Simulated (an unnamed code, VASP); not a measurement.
**Two plane-wave programs on ZnO**

File INCAR:

```
PREC = Accurate ; ENCUT = 520
EDIFF = 1E-6 ; ISMEAR = 0
SIGMA = 0.05 ; LREAL = F
LASPH = T ; NELM = 100
ALGO = Normal ; ISIF = 2
LWAVE = F ; LCHARG = T
LDIPOL = T ; IDIPOL = 3
DIPOL = 0.5 0.5 0.257 ; GGA = PE
IVDW = 12 ; LELF = T
LVHAR = T ; LVACPOTAV = T
NBANDS = 16
```

KPOINTS

```
regular mesh
0
Gamma
  9 9 1
```

The input POSCAR:

```
ZnO
1.0
    3.2707357444      0.0000000000      0.0000000000
   -1.6353678722      2.8325402437      0.0000000000
    0.0000000000      0.0000000000     17.5000000000
Zn O
1 1
Direct
    0.3333333333      0.6666666667      0.2571428571
    0.6666666667      0.3333333333      0.2571428571
```

Input for the unnamed code:

```yaml
crystal:
  lattice:
    - [3.2707358225, 0.0, 0.0]
    - [-1.6353679113, 2.8325403113, 0.0]
    - [0.0, 0.0, 17.5]
  atoms:
    - { symbol: Zn, position: [0.3333333333, 0.6666666667, 0.2571428571] }
    - { symbol: O, position: [0.6666666667, 0.3333333333, 0.2571428571] }
basis:
  ecutwfc: 420
kpoints:
  mp_grid: { grid: [9, 9, 1] }
hamiltonian:
  xc: pbe
  dispersion: d3bj
scf:
  occupations: { method: gaussian, width: 0.05 }
output:
  forces: true
  eigenvalues: true
efield:
  axis: 3
  dipole_correction: true
  ramp_width: 0.04
```

Alike in both runs: task single point; functional PBE; dispersion D3(BJ); k mesh 9 × 9 × 1; occupations gaussian, width 0.05 eV; no spin polarisation.

|  | VASP | unnamed code |
| --- | --- | --- |
| version | VASP 6.6.1 | unnamed code |
| potentials or method | VASP PAW PBE potentials, release 64 (Zn, O) | scalar-relativistic, plane waves, PAW |
| plane-wave cutoff (eV) | 520 | 420 |
| valence electrons in the cell | 18 | 18 |

|  | VASP | unnamed code | unnamed code less VASP |
| --- | --- | --- | --- |
| gap on the k mesh at the Fermi level (eV) | 1.66 | 1.66 | -0.002 |
| least direct gap on the mesh (eV) | 1.66 | 1.66 | -0.002 |
